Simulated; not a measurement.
Te$_{2}$W: reading a single point

```xyz
6
Lattice="3.4868 0.0000 0.0000 -1.7434 3.0197 0.0000 0.0000 0.0000 13.7688" Properties=species:S:1:pos:R:3 pbc="T T T"
W     0.0000    2.0131    3.4422
W     1.7434    1.0066   10.3266
Te    0.0000    2.0131    8.5518
Te    1.7434    1.0066    1.6674
Te    0.0000    2.0131   12.1014
Te    1.7434    1.0066    5.2170
```

The numbers come from plane-wave PAW DFT: PBE, no spin polarisation, 420 eV, 8×8×2 Γ-centred k points, fermi-dirac occupations (width 0.0152 eV). Nothing was relaxed.

**Question.** Is there a gap, and of what kind?

**Answer.** The gap is 0.88 eV, indirect (the least direct gap found is 1.02 eV). A semilocal functional usually gives too small a gap.

**Question.** Which orbitals make up the band edges?

**Answer.** Within 0.7 eV of the edges, the states project mainly on W d (55 %) and Te p (37 %) below the gap and on W d (67 %) and Te p (23 %) above it.

**Question.** Which atom feels the largest force, and which way?

**Answer.** The largest is on Te3 (and as large on other atoms): 0.93 eV/Å, components (0.00, 0.00, -0.93). It makes 131° with the line to a nearest neighbour, W2 at 2.68 Å.

**Question.** What is the formation energy?

**Answer.** -0.02 eV an atom against the elements' usual phases (free molecules for gases, crystals otherwise, with no correction for O₂ or N₂), too near zero to call. Relaxing would lower it.

Origin: a known structure type with other elements, at an estimated volume, so it need not be a known compound. Caveats: no spin-orbit coupling, which can shift this gap by tenths of an eV.

The run behind this (6 atoms in its input) took 55 s (wall time) on one thread (processor not recorded). The program was a development build.
